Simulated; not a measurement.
SnF$_{2}$ (1H layer), DFT, PBE, PAW with the program's default frozen-core files, scalar-relativistic, on 2 threads of AMD EPYC 9R14 (Zen 4) (shared host).

Command: `dft run input.yaml --threads 2 --pin off --max-ram 4096MiB --backend cpu --events-out ev --progress --plain --runs-dir out`

```yaml
crystal:
  lattice:
    - [3.6440314686, 0.0, 0.0]
    - [-1.8220157343, 3.155823824, 0.0]
    - [0.0, 0.0, 18.5439]
  atoms:
    - { symbol: Sn, position: [0.0, 0.0, 0.5] }
    - { symbol: F, position: [0.3333333333, 0.6666666667, 0.5685905423] }
    - { symbol: F, position: [0.3333333333, 0.6666666667, 0.4314094577] }
kpoints:
  mp_grid: { grid: [15, 15, 1] }
  band_path:
    path:
      - [0.0, 0.0, 0.0]
      - [0.5, 0.0, 0.0]
      - [0.3333333333, 0.3333333333, 0.0]
      - [0.0, 0.0, 0.0]
      - [0.0, 0.0, 0.5]
      - [0.5, 0.0, 0.5]
      - [0.3333333333, 0.3333333333, 0.5]
      - [0.0, 0.0, 0.5]
      - [0.5, 0.0, 0.5]
    npoints: 8
scf:
  occupations: { method: fermi_dirac, width: 0.03 }
hamiltonian:
  xc: pbe
  pseudopotentials: { kind: paw }
output:
  forces: true
  stress: true
  eigenvalues: true
efield:
  axis: 3
  amplitude: 0.2
  dipole_correction: true
```

Question: How large is the problem that the program sets up?

Answer: 27 irreducible k-points, 4105 plane waves at Γ, 18 bands.

Question: About how long does it take?

Answer: 5.5 s of wall time for 10 SCF iterations. Times on shared machines scatter by tens of per cent.
